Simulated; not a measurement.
Input

```yaml
crystal:
  lattice:
    - [2.5819297595, 0.0, 0.0]
    - [-1.2909648797, 2.2360167625, 0.0]
    - [0.0, 0.0, 4.1579129175]
  atoms:
    - { symbol: Mn, position: [0.3333333333, 0.6666666667, 0.25] }
    - { symbol: Mn, position: [0.6666666667, 0.3333333333, 0.75] }
hamiltonian:
  xc: blyp
  pseudopotentials:
    kind: paw
    paw:
      Mn: "pseudopotentials/Mn.paw"
basis:
  ecutwfc: 420
  fft_grid_basis: typed
kpoints:
  mp_grid: { grid: [16, 16, 9], shift: [0, 0, 0] }
magnetization:
  spin_polarized: false
scf:
  occupations: { method: fermi_dirac, width: 0.1 }
  lower_state_search: "off"
output:
  stress: true
```

Terminal output

```
Engine: dft, x86_64-unknown-linux-gnu
Pseudopotentials: kind: paw
Pseudopotential: Mn, paw, valence charge 15, recommended cutoff 420 eV (normal) 
Functional definition: BLYP
  parameter beta = 0.0042
  parameter a = 0.04918
  parameter b = 0.132
  parameter c = 0.2533
  parameter d = 0.349
  exchange = b88_x(beta = beta)
  correlation = lyp_c(a = a, b = b, c = c, d = d)
Crystal: 2 atoms, lattice volume = 24.005 Å³
Basis set: ecut = 420 eV, 463 PW (Γ), exchange–correlation on 36×36×60 points (8 copies of the dense FFT grid, shifted against one another)
Bands: 19, of which v1, the nominal top of the filled ones, is band 15 counted from 1 (14 counted from 0)
Symmetry: 24 space group operations
Space group: P63/mmc (ITA 194), of the structure as read, at distance tolerance 2.9e-5 Å
k-points: 150 of 2304
Non-local potential: Mn, projectors of the file, l = 0: 3, l = 1: 2, l = 2: 3, l = 3: 1
PAW form: soft (Blöchl's): semilocal exchange-correlation on the pseudo side does not see the compensation charge
PAW frozen core: Mn, regenerated for the run's functional, and the local potential with it (the file was generated under x = pbe(κ = 0.804, μ = 0.2195149727645171), c = pbe(β = 0.06672455060314922))
PAW one-centre angular grid: Mn, 590 points (default); XC on 64 Gauss nodes
Initial density: superposition of atomic densities (neutral atoms: chi_scale 0, normalization atom), corrected by the library's trained network
Initial wavefunctions: pseudopotential atomic-orbital guess
Functional: x = b88, c = lyp
SCF iter   1: F=—  HF=-7812.037306 eV  |F-HF|=—  |Δ(HF+E_count)|=         —  Δρ=3.60e-2  dr2=2.42e-1  ethr=1.77e-3  ⟨swp⟩=3.8  Hψ=10102  notcnv=0
SCF iter   2: F=—  HF=-7811.994101 eV  |F-HF|=—  |Δ(HF+E_count)|=   4.32e-2  Δρ=1.23e-2  dr2=3.34e-2  ethr=8.06e-4  ⟨swp⟩=2.1  Hψ=4497  notcnv=0
SCF iter   3: F=—  HF=-7811.987739 eV  |F-HF|=—  |Δ(HF+E_count)|=   6.36e-3  Δρ=2.21e-3  dr2=9.21e-4  ethr=1.11e-4  ⟨swp⟩=2.0  Hψ=3892  notcnv=0
SCF iter   4: F=—  HF=-7811.987846 eV  |F-HF|=—  |Δ(HF+E_count)|=   1.06e-4  Δρ=6.24e-4  dr2=5.29e-5  ethr=3.07e-6  ⟨swp⟩=2.0  Hψ=4013  notcnv=0
SCF iter   5: F=—  HF=-7811.987850 eV  |F-HF|=—  |Δ(HF+E_count)|=   4.01e-6  Δρ=6.06e-5  dr2=6.88e-7  ethr=1.76e-7  ⟨swp⟩=2.0  Hψ=4295  notcnv=0
SCF iter   6: F=-7811.987849 eV  HF=-7811.987849 eV  |F-HF|=3.09e-8  |Δ(HF+E_count)|=   9.18e-8  Δρ=1.81e-5  dr2=4.79e-8  ethr=3.33e-10  ⟨swp⟩=4.7  Hψ=10571  notcnv=0
SCF 1 converged in 6 iterations: F = -7811.987849 eV  dr2 = 4.79e-8
SCF converged after 6 iterations
Free energy (F): -7811.987849 eV
Harris-Foulkes:  -7811.987849 eV  (|F-HF|=3.09e-8)
Internal energy: -7811.876592 eV  (E = F + TS)
E sigma→0 (E₀):  -7811.932221 eV
Entropy (-TS):   -0.111257 eV (-55.629 meV/atom)
Fermi energy:    18.166914 eV
--- Per-component energies (eV) ---
  E_band       = -369.251946
  E_kinetic    = 612.655774
  E_local      = -3364.646317  (includes V_loc(G=0)·N_el)
  E_nonlocal   = 473.448179
  E_hartree    = 1392.248238
  E_xc         = -225.547545
  E_vxc        = -288.204020  (∫ρ·V_xc dr)
  E_paw        = -2613.222195  (= ΣΔE_a)
  E_vpaw       = -586.987044  (= ΣTr[D̂ρ^β])
  E_aug_tail   = -0.000019  (compensation charges beyond the density's cutoff)
  E_ewald      = -4086.837472
  E_core_change = 0.024765  (= ΣΔE_core)
  E_smearing   = -0.111257  (= −TS)
  E_closure    = 0.000000  (closes the sum)
  Σ components = -7811.987849   (vs F -7811.987849, Δ=0.00e0)
--- Stress (GPa, compression-positive) ---
      -16.188547       0.000000       0.000000
        0.000000     -16.188547       0.000000
        0.000000       0.000000     -16.410242
  P = ⅓ Tr σ = -16.2624 GPa (-162.624 kbar)
```

Launched by

```sh
dft run input.yaml --threads 2 --pin off --max-ram 5120MiB --backend cpu --events-out ev --progress --plain --runs-dir out
```

On 2 threads of Intel(R) Xeon(R) Platinum 8488C (Sapphire Rapids) (shared host) this took about 2.3 s of wall time and 4 s of CPU time.
